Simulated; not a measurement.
Input

```yaml
crystal:
  lattice:
    - [5.0414183404, 0.0, 0.0]
    - [-2.5207091702, 4.3659963539, 0.0]
    - [0.0, 0.0, 3.1266006267]
  atoms:
    - { symbol: Hf, position: [1.0, 1.0, 0.0] }
    - { symbol: Hf, position: [0.3333333333, 0.6666666667, 0.5] }
    - { symbol: Hf, position: [0.6666666667, 0.3333333333, 0.5] }
hamiltonian:
  xc: rpbe
  pseudopotentials:
    kind: paw
    paw:
      Hf: "pseudopotentials/Hf.paw"
basis:
  ecutwfc: 420
  fft_grid_basis: typed
kpoints:
  mp_grid: { grid: [8, 8, 11], shift: [0, 0, 0] }
magnetization:
  spin_polarized: false
scf:
  occupations: { method: fermi_dirac, width: 0.1 }
  lower_state_search: "off"
output:
  stress: true
```

Terminal output

```
Engine: dft, x86_64-unknown-linux-gnu
Pseudopotentials: kind: paw
Pseudopotential: Hf, paw, valence charge 26, recommended cutoff 420 eV (normal) 
Functional definition: RPBE
  parameter kappa = 0.804
  parameter beta = 0.06672455060314922
  exchange = rpbe_x(kappa = kappa, mu = beta*pi^2/3)
  correlation = pbe_c(beta = beta)
Crystal: 3 atoms, lattice volume = 68.819 Å³
Basis set: ecut = 420 eV, 1349 PW (Γ)
Bands: 47, of which v1, the nominal top of the filled ones, is band 39 counted from 1 (38 counted from 0)
Symmetry: 24 space group operations
Space group: P6/mmm (ITA 191), of the structure as read, at distance tolerance 4.1e-5 Å
k-points: 60 of 704
Non-local potential: Hf, projectors of the file, l = 0: 3, l = 1: 2, l = 2: 2, l = 3: 3
PAW form: soft (Blöchl's): semilocal exchange-correlation on the pseudo side does not see the compensation charge
PAW frozen core: Hf, regenerated for the run's functional, and the local potential with it (the file was generated under x = pbe(κ = 0.804, μ = 0.2195149727645171), c = pbe(β = 0.06672455060314922))
PAW one-centre angular grid: Hf, 590 points (default); XC on 64 Gauss nodes
Initial density: superposition of atomic densities (neutral atoms: chi_scale 0, normalization atom), corrected by the library's trained network
Initial wavefunctions: pseudopotential atomic-orbital guess
Functional: x = rpbe, c = pbe(β = 0.06672455060314922)
SCF iter   1: F=—  HF=-47201.291769 eV  |F-HF|=—  |Δ(HF+E_count)|=         —  Δρ=1.01e-2  dr2=2.00e-1  ethr=1.77e-3  ⟨swp⟩=4.9  Hψ=8371  notcnv=0
SCF iter   2: F=—  HF=-47201.266027 eV  |F-HF|=—  |Δ(HF+E_count)|=   2.57e-2  Δρ=4.51e-3  dr2=2.71e-2  ethr=2.56e-4  ⟨swp⟩=1.1  Hψ=3304  notcnv=0
SCF iter   3: F=—  HF=-47201.262689 eV  |F-HF|=—  |Δ(HF+E_count)|=   3.34e-3  Δρ=1.93e-3  dr2=3.97e-3  ethr=3.47e-5  ⟨swp⟩=2.0  Hψ=4361  notcnv=0
SCF iter   4: F=—  HF=-47201.260682 eV  |F-HF|=—  |Δ(HF+E_count)|=   2.01e-3  Δρ=1.16e-3  dr2=1.28e-3  ethr=5.09e-6  ⟨swp⟩=2.0  Hψ=5098  notcnv=0
SCF iter   5: F=—  HF=-47201.260685 eV  |F-HF|=—  |Δ(HF+E_count)|=   3.36e-6  Δρ=3.87e-4  dr2=9.08e-5  ethr=1.64e-6  ⟨swp⟩=2.0  Hψ=5166  notcnv=0
SCF iter   6: F=—  HF=-47201.260626 eV  |F-HF|=—  |Δ(HF+E_count)|=   5.94e-5  Δρ=1.17e-4  dr2=6.22e-6  ethr=1.16e-7  ⟨swp⟩=2.3  Hψ=5212  notcnv=0
SCF iter   7: F=—  HF=-47201.260615 eV  |F-HF|=—  |Δ(HF+E_count)|=   1.07e-5  Δρ=8.28e-5  dr2=2.63e-6  ethr=7.97e-9  ⟨swp⟩=3.1  Hψ=5631  notcnv=0
SCF iter   8: F=—  HF=-47201.260615 eV  |F-HF|=—  |Δ(HF+E_count)|=   1.66e-7  Δρ=1.87e-5  dr2=3.83e-7  ethr=3.37e-9  ⟨swp⟩=2.4  Hψ=5210  notcnv=0
SCF iter   9: F=—  HF=-47201.260614 eV  |F-HF|=—  |Δ(HF+E_count)|=   3.54e-7  Δρ=7.68e-6  dr2=4.90e-8  ethr=1.28e-10  ⟨swp⟩=6.0  Hψ=12234  notcnv=0
SCF iter  10: F=-47201.260614 eV  HF=-47201.260614 eV  |F-HF|=7.74e-9  |Δ(HF+E_count)|=   4.09e-8  Δρ=2.16e-6  dr2=4.63e-9  ethr=6.29e-11  ⟨swp⟩=5.2  Hψ=10761  notcnv=0
SCF 1 converged in 10 iterations: F = -47201.260614 eV  dr2 = 4.63e-9
SCF converged after 10 iterations
Free energy (F): -47201.260614 eV
Harris-Foulkes:  -47201.260614 eV  (|F-HF|=7.74e-9)
Internal energy: -47201.172706 eV  (E = F + TS)
E sigma→0 (E₀):  -47201.216660 eV
Entropy (-TS):   -0.087909 eV (-29.303 meV/atom)
Fermi energy:    19.276049 eV
--- Per-component energies (eV) ---
  E_band       = 64.701134
  E_kinetic    = 1269.999301
  E_local      = -15454.281056  (includes V_loc(G=0)·N_el)
  E_nonlocal   = -3738.458092
  E_hartree    = 7256.433579
  E_xc         = -900.681417
  E_vxc        = -796.941702  (∫ρ·V_xc dr)
  E_paw        = -20818.672478  (= ΣΔE_a)
  E_vpaw       = 4271.516208  (= ΣTr[D̂ρ^β])
  E_aug_tail   = -0.000004  (compensation charges beyond the density's cutoff)
  E_ewald      = -14814.954608
  E_core_change = -0.557931  (= ΣΔE_core)
  E_smearing   = -0.087909  (= −TS)
  E_closure    = 0.000000  (closes the sum)
  Σ components = -47201.260614   (vs F -47201.260614, Δ=0.00e0)
--- Stress (GPa, compression-positive) ---
       -0.002397       0.000000       0.000000
        0.000000      -0.002397       0.000000
        0.000000       0.000000       0.100210
  P = ⅓ Tr σ = 0.0318 GPa (0.318 kbar)
```

The RPBE equation of state behind this (3 atoms in its input) took 10 s (wall time) on 2 threads of AMD EPYC 7R43 (Zen 3). The host was shared, so the time is rough. The program was a development build.
